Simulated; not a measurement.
input.yaml

```yaml
crystal:
  lattice:
    - [2.2691808551, 0.0, 0.0]
    - [0.0, 2.2691808551, 0.0]
    - [0.0, 0.0, 2.2691808551]
  atoms:
    - { symbol: Fe, position: [0.0, 0.0, 0.0] }
hamiltonian:
  xc: pbe
  pseudopotentials:
    kind: paw_fr
    paw:
      Fe: "pseudopotentials/Fe.paw"
basis:
  ecutwfc: 420
  fft_grid_basis: typed
kpoints:
  mp_grid: { grid: [14, 14, 14], shift: [0, 0, 0] }
magnetization:
  noncollinear: true
  spin_orbit: true
scf:
  occupations: { method: fermi_dirac, width: 0.1 }
```

Terminal output

```
Engine: dft, x86_64-unknown-linux-gnu
Pseudopotentials: kind: paw_fr
Pseudopotential: Fe, paw_fr, valence charge 16, recommended cutoff 420 eV (normal) 
Functional definition: PBE
  parameter kappa = 0.804
  parameter beta = 0.06672455060314922
  exchange = pbe_x(kappa = kappa, mu = beta*pi^2/3)
  correlation = pbe_c(beta = beta)
non-collinear run that drives no moment, with spin-orbit: no starting moment large enough to seed its density (crystal.atoms[].spin), no starting occupations that ask for one, no magnetisation constraint and no magnetic field, so the semilocal B_xc is pinned to zero
Crystal: 1 atoms, lattice volume = 11.684 Å³
Basis set: ecut = 420 eV, 251 PW (Γ)
Bands: 24, of which v1, the nominal top of the filled ones, is band 16 counted from 1 (15 counted from 0)
Symmetry: 48 space group operations + 48 with time reversal
Magnetic group: BNS 221.93 (UNI 1595), of the structure as read, at distance tolerance 2.3e-5 Å
k-points: 120 of 2744
Projection manifold: j_resolved (fully-relativistic pseudo-atomic orbitals)
Non-local potential: Fe, projectors of the file, l = 0: 3, l = 1: 4, l = 2: 6, l = 3: 2
PAW form: soft (Blöchl's): semilocal exchange-correlation on the pseudo side does not see the compensation charge
PAW one-centre angular grid: Fe, 590 points (default); XC on 64 Gauss nodes
Initial density: superposition of atomic densities (chi_scale 0.1, normalization cell)
Initial wavefunctions: pseudopotential atomic-orbital guess
Functional: x = pbe(κ = 0.804, μ = 0.2195149727645171), c = pbe(β = 0.06672455060314922)
SCF iter   1: F=—  HF=-4479.675245 eV  |F-HF|=—  |Δ(HF+E_count)|=         —  Δρ=5.04e-2  dr2=1.13e-1  dr2_m=0.00e0 (ungated)  ethr=3.10e-3  |M|=0.00e0 ∫|m|=0.00e0 μB  |m|>n=0.0e0 m-floor=0.0e0 τ_xc=0.0e0  β_m=0.30  ⟨swp⟩=6.7  Hψ=7367  notcnv=0  defer=24
SCF iter   2: F=—  HF=-4479.637689 eV  |F-HF|=—  |Δ(HF+E_count)|=   3.76e-2  Δρ=3.04e-2  dr2=3.88e-2  dr2_m=0.00e0 (ungated)  ethr=7.04e-4  |M|=0.00e0 ∫|m|=0.00e0 μB  |m|>n=0.0e0 m-floor=0.0e0 τ_xc=0.0e0  β_m=0.53  ⟨swp⟩=2.0  Hψ=2195  notcnv=0  defer=86
SCF iter   3: F=—  HF=-4479.610602 eV  |F-HF|=—  |Δ(HF+E_count)|=   2.71e-2  Δρ=1.33e-2  dr2=1.01e-2  dr2_m=0.00e0 (ungated)  ethr=2.43e-4  |M|=0.00e0 ∫|m|=0.00e0 μB  |m|>n=0.0e0 m-floor=0.0e0 τ_xc=0.0e0  β_m=0.49  ⟨swp⟩=2.0  Hψ=1707  notcnv=0  defer=86
SCF iter   4: F=—  HF=-4479.608025 eV  |F-HF|=—  |Δ(HF+E_count)|=   2.58e-3  Δρ=3.90e-3  dr2=1.05e-3  dr2_m=0.00e0 (ungated)  ethr=6.33e-5  |M|=0.00e0 ∫|m|=0.00e0 μB  |m|>n=0.0e0 m-floor=0.0e0 τ_xc=0.0e0  β_m=0.68  ⟨swp⟩=2.3  Hψ=2379  notcnv=0  defer=86
SCF iter   5: F=—  HF=-4479.608293 eV  |F-HF|=—  |Δ(HF+E_count)|=   2.68e-4  Δρ=4.36e-4  dr2=8.52e-6  dr2_m=0.00e0 (ungated)  ethr=6.55e-6  |M|=0.00e0 ∫|m|=0.00e0 μB  |m|>n=0.0e0 m-floor=0.0e0 τ_xc=0.0e0  β_m=0.72  ⟨swp⟩=2.0  Hψ=1856  notcnv=0  defer=86
SCF iter   6: F=—  HF=-4479.608304 eV  |F-HF|=—  |Δ(HF+E_count)|=   1.14e-5  Δρ=6.39e-5  dr2=1.40e-7  dr2_m=0.00e0 (ungated)  ethr=5.33e-8  |M|=0.00e0 ∫|m|=0.00e0 μB  |m|>n=0.0e0 m-floor=0.0e0 τ_xc=0.0e0  β_m=0.84  ⟨swp⟩=2.1  Hψ=2131  notcnv=0  defer=86
SCF iter   7: F=-4479.608304 eV  HF=-4479.608304 eV  |F-HF|=1.18e-9  |Δ(HF+E_count)|=   3.52e-7  Δρ=8.71e-6  dr2=3.59e-9  dr2_m=0.00e0 (ungated)  ethr=6.25e-10  |M|=0.00e0 ∫|m|=0.00e0 μB  |m|>n=0.0e0 m-floor=0.0e0 τ_xc=0.0e0  ⟨swp⟩=3.0  Hψ=3439  notcnv=0
SCF 1 converged in 7 iterations: F = -4479.608304 eV  dr2 = 3.59e-9
SCF converged after 7 iterations
Magnetization: |M| = 0.0000 μB,  M = (+0.0000, +0.0000, +0.0000) μB
Absolute magnetization: 0.0000 μB (∫|m|)
  site 0: m = (+0.0000, +0.0000, +0.0000) μB, |m| = 0.0000 μB  (R = 0.94 Å)
Free energy (F): -4479.608304 eV
Harris-Foulkes:  -4479.608304 eV  (|F-HF|=1.18e-9)
Internal energy: -4479.529058 eV  (E = F + TS)
E sigma→0 (E₀):  -4479.568681 eV
Entropy (-TS):   -0.079247 eV (-79.247 meV/atom)
Fermi energy:    18.129637 eV
--- Per-component energies (eV) ---
  E_band       = -221.487117
  E_kinetic    = 355.178899
  E_local      = -2183.576780  (includes V_loc(G=0)·N_el)
  E_nonlocal   = 217.439443
  E_hartree    = 920.853985
  E_xc         = -118.187963
  E_vxc        = -152.229306  (∫ρ·V_xc dr)
  E_paw        = -1366.626923  (= ΣΔE_a)
  E_vpaw       = -300.004744  (= ΣTr[D̂ρ^β])
  E_aug_tail   = 0.000752  (compensation charges beyond the density's cutoff)
  E_ewald      = -2304.610472
  E_smearing   = -0.079247  (= −TS)
  E_closure    = 0.000000  (closes the sum)
  Σ components = -4479.608304   (vs F -4479.608304, Δ=0.00e0)
```

Timing: the run behind this took 6.4 s (wall time) on one thread (processor not recorded). The program was a development build.
